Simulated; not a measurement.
The structure comes from a relaxation in the same program, started in the fluorite type, and has space group Fm-3m. Whether it is a known phase or the ground state wasn't checked.

An input for SrBr₂ and the output that it gave: DFT, PBE, all-electron LAPW, scalar-relativistic.

```yaml
crystal:
  lattice:
    - [0.0, 3.7258975968, 3.7258975968]
    - [3.7258975968, 0.0, 3.7258975968]
    - [3.7258975968, 3.7258975968, 0.0]
  atoms:
    - { symbol: Sr, position: [0.0, 0.0, 0.0] }
    - { symbol: Br, position: [0.25, 0.25, 0.25] }
    - { symbol: Br, position: [0.75, 0.75, 0.75] }
kpoints:
  mp_grid: { grid: [8, 8, 8] }
  band_path:
    path:
      - [0.0, 0.0, 0.0]
      - [0.5, 0.0, 0.5]
      - [0.625, 0.25, 0.625]
      - [0.375, 0.375, 0.75]
      - [0.0, 0.0, 0.0]
      - [0.5, 0.5, 0.5]
      - [0.5, 0.25, 0.75]
      - [0.5, 0.0, 0.5]
    npoints: 8
scf:
  occupations: { method: fermi_dirac, width: 0.05 }
hamiltonian:
  xc: pbe
  pseudopotentials: { kind: all_electron, lapw: { basis_error: 0.001 } }
output:
  forces: true
  stress: true
  eigenvalues: true
  populations: true
  dos: { projected: true, de: 0.2, e_range: [-14, 8] }
```

What the program printed:

```
Sr: projections on atomic orbitals take those of the free atom 1s2 2s2 2p6 3s2 3p6 3d10 4s2 4p6 5s2, of charge +0.00 (hamiltonian.pseudopotentials.projection_atoms)
Br: projections on atomic orbitals take those of the free atom 1s2 2s2 2p6 3s2 3p6 3d10 4s2 4p5, of charge +0.00 (hamiltonian.pseudopotentials.projection_atoms)
LAPW: plane waves up to 6.028 Å⁻¹, error target 1.0e-3 eV per atom; small_component_spin mean_spin; Br in spheres of 1.588 Å, 25 of its electrons in bands, Dirac shells []; Sr in spheres of 1.639 Å, 26 of its electrons in bands, Dirac shells []
Engine: dft
Pseudopotentials: kind: all_electron
Pseudopotential: Sr, LAPW, valence charge 26, Koelling and Harmon's equation, gaussian nucleus
Pseudopotential: Br, LAPW, valence charge 25, Koelling and Harmon's equation, gaussian nucleus
Functional definition: PBE
  parameter kappa = 0.804
  parameter beta = 0.06672455060314922
  exchange = pbe_x(kappa = kappa, mu = beta*pi^2/3)
  correlation = pbe_c(beta = beta)
Crystal: 3 atoms, lattice volume = 103.448 Å³
Basis set: ecut = 138.44617751170034 eV, 387 PW (Γ), exchange–correlation at level 2
Bands: 46, of which v1, the nominal top of the filled ones, is band 38 counted from 1 (37 counted from 0)
Symmetry: 48 space group operations
Space group: Fm-3m (ITA 225), of the structure as read, at distance tolerance 4.7e-5 Å
k-points: 29 of 512
Non-local potential: Sr, projectors of the file, none
Non-local potential: Br, projectors of the file, none
Initial density: superposition of atomic densities (chi_scale 0.1, normalization cell, long waves kept (reshape's long-wave potential 0.00 eV rms))
Initial wavefunctions: plane waves of lowest kinetic energy (no species holds an atomic orbital)
Functional: x = pbe(κ = 0.804, μ = 0.2195149727645171), c = pbe(β = 0.06672455060314922)
iter 1 solved again at ethr=6.46e-4 eV; its pass at ethr=1.00e-1 eV (dr2=4.91e-1 eV) is discarded
SCF iter   1: F=—  HF=-228375.973425 eV  |F-HF|=—  |Δ(HF+E_count)|=         —  Δρ=1.46e-2  dr2=4.91e-1  ethr=6.46e-4  ⟨swp⟩=2.3  Hψ=7881  notcnv=0
preconditioner: auto → Resta (q_TF=auto, 2.592 Å⁻¹)  ε∞=2.4  [insulator: Δε(μ)=4.439 eV  Ē_g=14.604 eV  σ=0.050 eV  W_gap=1.00  n_scr=26 (ndim 8)  ℏωp=17.1 eV  f_vac=0.192  D(μ)=0.00/eV (n_scr^D=0)  ε∞_Penn≈2.4]
SCF iter   2: F=—  HF=-228375.787904 eV  |F-HF|=—  |Δ(HF+E_count)|=   1.86e-1  Δρ=7.34e-3  dr2=1.31e-1  ethr=6.46e-4  ⟨swp⟩=2.1  Hψ=4207  notcnv=0
SCF iter   3: F=—  HF=-228375.807545 eV  |F-HF|=—  |Δ(HF+E_count)|=   1.96e-2  Δρ=3.63e-3  dr2=3.51e-2  ethr=1.72e-4  ⟨swp⟩=2.0  Hψ=4113  notcnv=0
iter 4 solved again at ethr=2.09e-6 eV; its pass at ethr=4.62e-5 eV (dr2=1.59e-3 eV) is discarded
SCF iter   4: F=—  HF=-228375.824398 eV  |F-HF|=—  |Δ(HF+E_count)|=         —  Δρ=7.48e-4  dr2=1.59e-3  ethr=2.09e-6  ⟨swp⟩=2.0  Hψ=6934  notcnv=0
the basis was enlarged: its passes take 138.0 KiB over the memory plan, 1 of 1 planned eigensolver slots
SCF iter   5: F=—  HF=-228375.825885 eV  |F-HF|=—  |Δ(HF+E_count)|=   1.49e-3  Δρ=2.69e-4  dr2=1.51e-4  ethr=2.09e-6  ⟨swp⟩=3.0  Hψ=4239  notcnv=0
SCF iter   6: F=—  HF=-228375.826369 eV  |F-HF|=—  |Δ(HF+E_count)|=   4.84e-4  Δρ=7.69e-5  dr2=1.54e-5  ethr=1.99e-7  ⟨swp⟩=3.0  Hψ=4141  notcnv=0
SCF iter   7: F=—  HF=-228375.826431 eV  |F-HF|=—  |Δ(HF+E_count)|=   6.24e-5  Δρ=1.94e-5  dr2=1.21e-6  ethr=2.03e-8  ⟨swp⟩=3.0  Hψ=4144  notcnv=0
SCF iter   8: F=-228375.826433 eV  HF=-228375.826433 eV  |F-HF|=1.73e-7  |Δ(HF+E_count)|=   1.49e-6  Δρ=6.19e-6  dr2=3.90e-8  ethr=1.59e-9  ⟨swp⟩=3.0  Hψ=4154  notcnv=0
SCF 1 converged in 8 iterations: F = -228375.826433 eV  dr2 = 3.90e-8
NSCF: frozen V_eff on 57 k-points
SCF converged after 8 iterations
Free energy (F): -228375.826433 eV
Harris-Foulkes:  -228375.826433 eV  (|F-HF|=1.73e-7)
Internal energy: -228375.826433 eV  (E = F + TS)
E sigma→0 (E₀):  -228375.826433 eV
Fermi energy:    6.941495 eV
--- Per-component energies (eV) ---
  E_band       = -6656.066559
  E_kinetic    = 234506.833644
  E_xc         = -7887.635354
  E_electrostatic = -454995.024723  (all electrons and nuclei)
  E_smearing   = -0.000000  (= −TS)
  E_closure    = 0.000000  (closes the sum)
  E_atoms      = -228364.546366  (free atoms, spherical and without spin; not in F)
  Σ components = -228375.826433   (vs F -228375.826433, Δ=0.00e0)
  Basis errors (estimates in eV, not in F): energy 4.4e-4 per atom: plane waves 3.9e-4 (2.2e-4 summed), levels above the bands 2.4e-54, relativity 3.3e-8, radial functions 4.6e-5, core shells 7.2e-8; eigenvalues (radial functions only) 6.0e-6; not estimated: angular momenta, meshes, grids; target (lapw.basis_error) 1.0e-3; muffin-tin radii Br 1.588 Å, Sr 1.639 Å
--- Forces (eV/Å), atoms counted from 1 ---
  atom   1  Sr    -0.00000000     0.00000000    -0.00000000
  atom   2  Br     0.00000000     0.00000000    -0.00000000
  atom   3  Br    -0.00000000     0.00000000    -0.00000000
  max |Σ_I F_I| component: 2.31e-18 eV/Å
--- Stress (GPa, compression-positive) ---
        0.002019       0.000000       0.000000
        0.000000       0.002019       0.000000
        0.000000       0.000000       0.002019
  P = ⅓ Tr σ = 0.0020 GPa (0.020 kbar)
--- Band table (eV; the first three rows and the last of 29) ---
  k-point 0: bands = ["-244.1626", "-244.1626", "-244.1626", "-225.4112", "-225.4112", "-160.8270", "-160.8270", "-160.8270", "-160.8270", "-160.8270", "-160.8270", "-116.1069", "-116.1069", "-116.1046", "-116.1046", "-116.1046", "-54.1248", "-54.1248", "-54.1248", "-54.1248", "-54.1248", "-54.1248", "-54.1241", "-54.1241", "-54.1238", "-54.1238", "-29.0415", "-11.0175", "-11.0175", "-11.0175", "-8.6242", "-7.9028", "2.6498", "2.6498", "2.6498", "4.4071", "4.4071", "4.4071", "8.9478", "9.9491", "9.9491", "12.2693", "12.2693", "12.2693", "12.8723", "12.8723"]
  k-point 1: bands = ["-244.1626", "-244.1626", "-244.1626", "-225.4112", "-225.4112", "-160.8270", "-160.8270", "-160.8270", "-160.8270", "-160.8270", "-160.8270", "-116.1069", "-116.1069", "-116.1046", "-116.1046", "-116.1046", "-54.1248", "-54.1248", "-54.1248", "-54.1248", "-54.1248", "-54.1248", "-54.1241", "-54.1241", "-54.1238", "-54.1238", "-29.0413", "-11.0362", "-11.0185", "-11.0185", "-8.5734", "-7.9316", "2.7029", "2.7029", "2.7396", "4.1969", "4.3127", "4.3127", "9.3253", "10.0711", "10.0711", "11.6615", "12.2111", "12.2111", "13.0588", "13.0588"]
  k-point 2: bands = ["-244.1626", "-244.1626", "-244.1626", "-225.4112", "-225.4112", "-160.8270", "-160.8270", "-160.8270", "-160.8270", "-160.8270", "-160.8270", "-116.1069", "-116.1069", "-116.1046", "-116.1046", "-116.1046", "-54.1248", "-54.1248", "-54.1248", "-54.1248", "-54.1248", "-54.1248", "-54.1240", "-54.1240", "-54.1238", "-54.1238", "-29.0409", "-11.0786", "-11.0207", "-11.0207", "-8.4518", "-8.0007", "2.8514", "2.8514", "2.9511", "3.7701", "4.0765", "4.0765", "10.1544", "10.3116", "10.3116", "11.2132", "12.1618", "12.1618", "13.1437", "13.5587"]
  k-point 28: bands = ["-244.1626", "-244.1626", "-244.1626", "-225.4112", "-225.4112", "-160.8270", "-160.8270", "-160.8270", "-160.8270", "-160.8270", "-160.8270", "-116.1069", "-116.1069", "-116.1046", "-116.1046", "-116.1046", "-54.1248", "-54.1248", "-54.1248", "-54.1248", "-54.1248", "-54.1248", "-54.1240", "-54.1240", "-54.1238", "-54.1238", "-29.0399", "-11.0961", "-11.0961", "-11.0328", "-8.1537", "-8.1537", "2.2025", "2.4355", "3.4773", "3.4773", "4.4799", "4.7032", "10.1927", "10.5971", "10.8387", "10.8387", "11.7387", "12.6901", "13.9579", "14.1455"]
--- Löwdin populations: 3 sites ---
  site symbol       q [e]
     0     Sr     36.3846
     1     Br     35.7076
     2     Br     35.7076
  spilling = 0.001854 (of n_electrons = 108.000000)
```

Run time: the run behind this (3 atoms in its input) took 11 s of wall time on one thread (processor not recorded). The program was a development build.
